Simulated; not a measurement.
Computed with DFT PBE, scalar-relativistic, plane waves, PAW. All cells share a 420 eV cutoff and Γ-centred k meshes spaced at most about 0.3 Å⁻¹ (about 0.25 or finer for metals, 2π included). No spin polarisation.

These are static total energies at zero pressure.

Compare these two cells of PC5, each relaxed at this level.

1.

```
CELL_PARAMETERS angstrom
4.52543 0.00000 0.00000
-2.26271 3.91914 0.00000
0.00000 0.00000 7.90830
ATOMIC_POSITIONS crystal
P 0.00000 0.00000 0.35047
P 0.00000 0.00000 0.64953
C 0.66667 0.33333 0.27720
C 0.63246 0.63246 0.28234
C 0.33333 0.66667 0.27720
C 0.00000 0.36754 0.28234
C 0.36754 0.00000 0.28234
C 0.33333 0.66667 0.72280
C 0.00000 0.63246 0.71766
C 0.66667 0.33333 0.72280
C 0.63246 0.00000 0.71766
C 0.36754 0.36754 0.71766
```

2.

```
CELL_PARAMETERS angstrom
2.58846 0.00000 0.00000
-1.29423 2.24167 0.00000
0.00000 0.00000 14.35295
ATOMIC_POSITIONS crystal
P 0.00000 0.00000 0.90425
C 0.33333 0.66667 0.95784
C 0.00000 0.00000 0.24395
C 0.33333 0.66667 0.24393
C 0.00000 0.00000 0.57502
C 0.33333 0.66667 0.57500
```

**Question.** Which form is favoured at zero pressure, and by what margin per atom?

**Answer.** Cell 1 is lower, by 0.31 eV/atom. Cell 1 has space group P-31m (No. 162), 11.7 Å³/atom and no gap on its mesh; cell 2 has space group P3m1 (No. 156), 13.9 Å³/atom and no gap. Cell 1 holds P–P pairs (shortest 2.36 Å) and C–C nets (shortest 1.44 Å); cell 2 holds C–C nets (shortest 1.49 Å). Even the lower one lies +0.34 eV/atom against the reference forms of the elements (uncorrected), so neither is stable at this level. In cell 1, P has 3 C at 1.75 Å and 1 P at 2.36 Å; around C on a site of symmetry 3 lie 3 C at 1.44 Å; C on a site of symmetry m has 2 C at 1.44 Å and 1 P at 1.75 Å. In cell 2, P is surrounded by 3 C at 1.68 Å; around C on its first site lie 3 P at 1.68 Å; C on its second site has 3 C at 1.49 Å; 3 more sites not described. Both come from invented guesses.

Weakly bound directions are ill-defined at this level, which has no dispersion term (P-31m, P3m1), and this can change margins and order among such cells. In P3m1 an odd number of electrons in the primitive cell allows no gap without spin; a larger cell or a magnetic state could open one. Cells relaxed within their symmetry can be saddle points.
